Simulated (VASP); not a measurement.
# YN in VASP: relaxation of the atoms with PBEsol

Aim: the relaxation of the atoms of YN with PBEsol.

All numbers are computed with VASP 6.6.1; they aren't measurements. Logs are shortened: lines on timing, memory, paths and dates and some standing lists are left out, and cuts for length are marked.

**1. The structure**

The cell holds a slab with vacuum, 16 atoms: a = 3.432 Å, b = 4.854 Å, c = 26.014 Å, α = 90.00°, β = 90.00°, γ = 90.00°.

The cell was built by a generator and needn't be a form met in nature.

**2. Relaxation of the atoms, PBEsol**

File INCAR:

```
SYSTEM = YN
PREC = Accurate
ENCUT = 520
EDIFF = 1E-7
ISMEAR = 0
SIGMA = 0.03
LREAL = .FALSE.
LASPH = .TRUE.
NELM = 120
ALGO = Normal
ISIF = 2
LWAVE = .FALSE.
LCHARG = .FALSE.
LDIPOL = .TRUE.
IDIPOL = 3
DIPOL = 0.5 0.5 0.500
GGA = PS
IBRION = 2
NSW = 90
EDIFFG = -0.01
KPAR = 4
```

File KPOINTS:

```
Automatic mesh
0
G
  8 5 1
  0 0 0
```

File POSCAR:

```
YN
1.0
    3.4324801700      0.0000000000      0.0000000000
    0.0000000000      4.8542600000      0.0000000000
    0.0000000000      0.0000000000     26.0136966600
Y N
8 8
Direct
    0.0000000000      0.0000000000      0.2690890100
    0.5000000000      0.5000000000      0.3350619400
    0.0000000000      0.0000000000      0.4010387000
    0.5000000000      0.5000000000      0.4670116200
    0.0000000000      0.0000000000      0.5329883800
    0.5000000000      0.5000000000      0.5989613000
    0.0000000000      0.0000000000      0.6649342300
    0.5000000000      0.5000000000      0.7309109900
    0.0000000000      0.5000000000      0.2690890100
    0.5000000000      0.0000000000      0.3350619400
    0.0000000000      0.5000000000      0.4010387000
    0.5000000000      0.0000000000      0.4670116200
    0.0000000000      0.5000000000      0.5329883800
    0.5000000000      0.0000000000      0.5989613000
    0.0000000000      0.5000000000      0.6649342300
    0.5000000000      0.0000000000      0.7309109900
```

Potentials or basis: VASP PAW PBE potentials, release 64 (Y_sv, N).

Command:

```console
cat potpaw_PBE.64/Y_sv/POTCAR potpaw_PBE.64/N/POTCAR > POTCAR
mpirun -np 4 vasp_std > vasp.out
```

OUTCAR:

```text
SYSTEM = YN
   PREC = Accurate
   ENCUT = 520
   EDIFF = 1E-7
   ISMEAR = 0
   LREAL = .FALSE.
   LASPH = .TRUE.
   NELM = 120
   ISIF = 2
   GGA = PS
   IBRION = 2
   NSW = 90
   EDIFFG = -0.01

 ion  position               nearest neighbor table
   1  0.000  0.000  0.269-  10 2.43  10 2.43   9 2.43   9 2.43   2 3.43   2 3.43   2 3.43   2 3.43
                             3 3.43
   2  0.500  0.500  0.335-   9 2.43   9 2.43  10 2.43  10 2.43  11 2.43  11 2.43   1 3.43   1 3.43
                             1 3.43   1 3.43   4 3.43   3 3.43   3 3.43   3 3.43   3 3.43
   3  0.000  0.000  0.401-  12 2.43  12 2.43  11 2.43  11 2.43  10 2.43  10 2.43   4 3.43   4 3.43
                             4 3.43   4 3.43   5 3.43   1 3.43   2 3.43   2 3.43   2 3.43   2 3.43
   4  0.500  0.500  0.467-  11 2.43  11 2.43  12 2.43  12 2.43  13 2.43  13 2.43   3 3.43   3 3.43
                             3 3.43   3 3.43   6 3.43   2 3.43   5 3.43   5 3.43   5 3.43   5 3.43
   5  0.000  0.000  0.533-  14 2.43  14 2.43  13 2.43  13 2.43  12 2.43  12 2.43   7 3.43   6 3.43
                             6 3.43   6 3.43   6 3.43   3 3.43   4 3.43   4 3.43   4 3.43   4 3.43
   6  0.500  0.500  0.599-  13 2.43  13 2.43  15 2.43  15 2.43  14 2.43  14 2.43   5 3.43   5 3.43
                             5 3.43   5 3.43   7 3.43   7 3.43   7 3.43   7 3.43   4 3.43   8 3.43
   7  0.000  0.000  0.665-  14 2.43  14 2.43  15 2.43  15 2.43  16 2.43  16 2.43   5 3.43   6 3.43
                             6 3.43   6 3.43   6 3.43   8 3.43   8 3.43   8 3.43   8 3.43
   8  0.500  0.500  0.731-  16 2.43  16 2.43  15 2.43  15 2.43   6 3.43   7 3.43   7 3.43   7 3.43
                             7 3.43
   9  0.000  0.500  0.269-   2 2.43   2 2.43   1 2.43   1 2.43
  10  0.500  0.000  0.335-   1 2.43   1 2.43   2 2.43   2 2.43   3 2.43   3 2.43
  11  0.000  0.500  0.401-   4 2.43   4 2.43   3 2.43   3 2.43   2 2.43   2 2.43
  12  0.500  0.000  0.467-   3 2.43   3 2.43   4 2.43   4 2.43   5 2.43   5 2.43
  13  0.000  0.500  0.533-   6 2.43   6 2.43   5 2.43   5 2.43   4 2.43   4 2.43
  14  0.500  0.000  0.599-   5 2.43   5 2.43   7 2.43   7 2.43   6 2.43   6 2.43
  15  0.000  0.500  0.665-   6 2.43   6 2.43   7 2.43   7 2.43   8 2.43   8 2.43
  16  0.500  0.000  0.731-   8 2.43   8 2.43   7 2.43   7 2.43

  LATTYP: Found a simple orthorhombic cell.
 ALAT       =     3.4324801700
 B/A-ratio  =     1.4142135598
 C/A-ratio  =     7.5786881123

  Lattice vectors:

 A1 = (   3.4324801700,   0.0000000000,   0.0000000000)
 A2 = (   0.0000000000,   4.8542600000,   0.0000000000)
 A3 = (   0.0000000000,   0.0000000000,  26.0136966600)

Analysis of symmetry for initial positions (statically):
=====================================================================
 Subroutine PRICEL returns:
 Original cell was already a primitive cell.

[... 178 lines left out ...]
 NGX is ok and might be reduce to    28
   NGX = 13   NGY = 19   NGZ = 97

--------------------------------------- Ionic step        1  -------------------------------------------

 number of electron     127.9999993 magnetization

 Free energy of the ion-electron system (eV)
  ---------------------------------------------------
  ext. energy  EPLUGINS =         0.00000000
  ---------------------------------------------------
  free energy    TOTEN  =      -147.38481249 eV

  energy without entropy =     -147.38318317  energy(sigma->0) =     -147.38399783

------------------------ aborting loop because EDIFF is reached ----------------------------------------

  FORCE on cell =-STRESS in cart. coord.  units (eV):
  Direction    XX          YY          ZZ          XY          YZ          ZX
  --------------------------------------------------------------------------------------
  -------------------------------------------------------------------------------------
  Total        1.7685710    -14.9344254     -7.5952622      0.0000000      0.0000000      0.0000000
  in kB        6.5373229    -55.2034166    -28.0750288      0.0000000      0.0000000      0.0000000
  external PRESSURE =     -25.5803742 kB  Pullay stress =       0.0000000 kB
[... 131 lines left out ...]
  FREE ENERGIE OF THE ION-ELECTRON SYSTEM (eV)
  ---------------------------------------------------
  free  energy   TOTEN  =      -148.0878360136 eV

  energy  without entropy=     -148.0878359853  energy(sigma->0) =     -148.08783600

 vacuum level on the upper side and lower side of the slab       (xc-potential included)         0.001        -0.013

[... ionic steps 4 to 14 ...]

--------------------------------------- Ionic step       15  -------------------------------------------

 number of electron     127.9999995 magnetization

------------------------ aborting loop because EDIFF is reached ----------------------------------------
[... 95 lines left out ...]
--------------------------------------- Ionic step       17  -------------------------------------------

 number of electron     127.9999995 magnetization

 dipolmoment           0.000000      0.000000      0.001374 electrons x Angstroem

 Free energy of the ion-electron system (eV)
  ---------------------------------------------------
  ext. energy  EPLUGINS =         0.00000000
  ---------------------------------------------------
  free energy    TOTEN  =      -148.19428192 eV

  energy without entropy =     -148.19428192  energy(sigma->0) =     -148.19428192

 E-fermi :   1.0611     XC(G=0):  -6.7374

 val. band max:        0.9514679784   @ k =   0.0000   0.0000   0.0000
 cond. band min:       1.1733407314   @ k =   0.3750   0.0000   0.0000
 fundamental gap:      0.2218727530
 Fermi energy:         1.0610672452

 k-point     1 :       0.0000    0.0000    0.0000
  band No.  band energies     occupation
      1     -40.7501      2.00000
      2     -40.7364      2.00000
      3     -39.9719      2.00000
      4     -39.9621      2.00000
      5     -39.6937      2.00000
      6     -39.6243      2.00000
[... 1174 lines left out ...]
     75       5.6093      0.00000
     76       5.6109      0.00000

------------------------ aborting loop because EDIFF is reached ----------------------------------------

 vacuum level on the upper side and lower side of the slab       (xc-potential included)        -0.113        -0.128

  FORCE on cell =-STRESS in cart. coord.  units (eV):
  Direction    XX          YY          ZZ          XY          YZ          ZX
  --------------------------------------------------------------------------------------
  -------------------------------------------------------------------------------------
  Total        7.5561376    -10.1956352     -0.1612646      0.0000000      0.0000000      0.0000000
  in kB       27.9304093    -37.6870139     -0.5960963      0.0000000      0.0000000      0.0000000
  external PRESSURE =      -3.4509003 kB  Pullay stress =       0.0000000 kB
[... 31 lines left out ...]
  FREE ENERGIE OF THE ION-ELECTRON SYSTEM (eV)
  ---------------------------------------------------
  free  energy   TOTEN  =      -148.1942819229 eV

  energy  without entropy=     -148.1942819215  energy(sigma->0) =     -148.19428192

 reached required accuracy - stopping structural energy minimisation

 vacuum level on the upper side and lower side of the slab         3.690         3.675
```

OSZICAR:

```text
N       E                     dE             d eps       ncg     rms          rms(c)
DAV:   1     0.104005750055E+04    0.10401E+04   -0.63851E+04  2408   0.158E+03
DAV:   2    -0.363334739400E+02   -0.10764E+04   -0.10349E+04  2732   0.425E+02
DAV:   3    -0.166387239363E+03   -0.13005E+03   -0.12715E+03  3176   0.112E+02
DAV:   4    -0.177996557126E+03   -0.11609E+02   -0.11585E+02  3984   0.300E+01
[... 268 lines left out ...]
DAV:   2    -0.148194284412E+03   -0.58221E-04   -0.64771E-04  2768   0.768E-02    0.520E-02
DAV:   3    -0.148194282207E+03    0.22049E-05   -0.39740E-05  2684   0.227E-02    0.239E-02
DAV:   4    -0.148194282067E+03    0.14033E-06   -0.91121E-06  2820   0.120E-02    0.541E-03
DAV:   5    -0.148194281959E+03    0.10768E-06   -0.12781E-06  2576   0.407E-03    0.273E-03
DAV:   6    -0.148194281923E+03    0.36225E-07   -0.38738E-07  2208   0.229E-03
  17 F= -.14819428E+03 E0= -.14819428E+03  d E =-.404083E-04
```

Run time: 79 min. Hardware: 4 MPI ranks of Intel Xeon Platinum 8488C (Sapphire Rapids), shared host; peak memory 0.77 GiB.

Results:

```
Free energy                  : -148.1943 eV
Energy gained by relaxing    : 50.6 meV/atom
Ionic steps                  : 17
Largest force after relaxing : 0.006 eV/Å
Band gap on the k mesh       : 0.22 eV, indirect (least direct gap 0.37 eV)
```

Forces in eV/Å, atoms in the order of the input:
```
Y    0.000  0.000  0.006
Y    0.000  0.000 -0.001
Y    0.000  0.000  0.002
Y    0.000  0.000 -0.004
Y    0.000  0.000  0.004
Y    0.000  0.000 -0.002
Y    0.000  0.000  0.001
Y    0.000  0.000 -0.006
N    0.000  0.000 -0.001
N    0.000  0.000  0.000
N    0.000  0.000 -0.002
N    0.000  0.000  0.001
N    0.000  0.000 -0.001
N    0.000  0.000  0.002
N    0.000  0.000  0.000
N    0.000  0.000  0.001
```

Step by step:
| step | energy change (eV) | largest force (eV/Å) | pressure (GPa) |
| --- | --- | --- | --- |
| 1 | 0.0000 | 1.3972 | -2.56 |
| 2 | -0.5192 | 0.9185 | -1.84 |
| 3 | -0.7030 | 0.5083 | -0.75 |
| 4 | -0.7771 | 0.2687 | -0.61 |
| 5 | -0.7880 | 0.2918 | -0.50 |
| 6 | -0.8033 | 0.1335 | -0.56 |
| 7 | -0.8036 | 0.1597 | -0.57 |
| 8 | -0.8075 | 0.0374 | -0.56 |
| 9 | -0.8075 | 0.0361 | -0.56 |
| 10 | -0.8079 | 0.0229 | -0.52 |
| 11 | -0.8085 | 0.0658 | -0.42 |
| 12 | -0.8088 | 0.0476 | -0.41 |
| 13 | -0.8091 | 0.0330 | -0.37 |
| 14 | -0.8093 | 0.0181 | -0.37 |
| 15 | -0.8094 | 0.0243 | -0.36 |
| 16 | -0.8094 | 0.0226 | -0.36 |
| 17 | -0.8095 | 0.0063 | -0.35 |

Final structure:
```
Y N
1.0
     3.43248    0.00000    0.00000
     0.00000    4.85426    0.00000
     0.00000    0.00000   26.01370
Y N
8 8
Direct
  0.00000 0.00000 0.27301
  0.50000 0.50000 0.33186
  0.00000 0.00000 0.40253
  0.50000 0.50000 0.46583
  0.00000 0.00000 0.53417
  0.50000 0.50000 0.59747
  0.00000 0.00000 0.66813
  0.50000 0.50000 0.72699
  0.00000 0.50000 0.27640
  0.50000 0.00000 0.32939
  0.00000 0.50000 0.40437
  0.50000 0.00000 0.46414
  0.00000 0.50000 0.53586
  0.50000 0.00000 0.59563
  0.00000 0.50000 0.67061
  0.50000 0.00000 0.72360
```

Caveat: the PAW data sets were made with another functional, which shifts forces and pressure a little. PBEsol gaps usually lie below the measured ones, often by a third to a half.
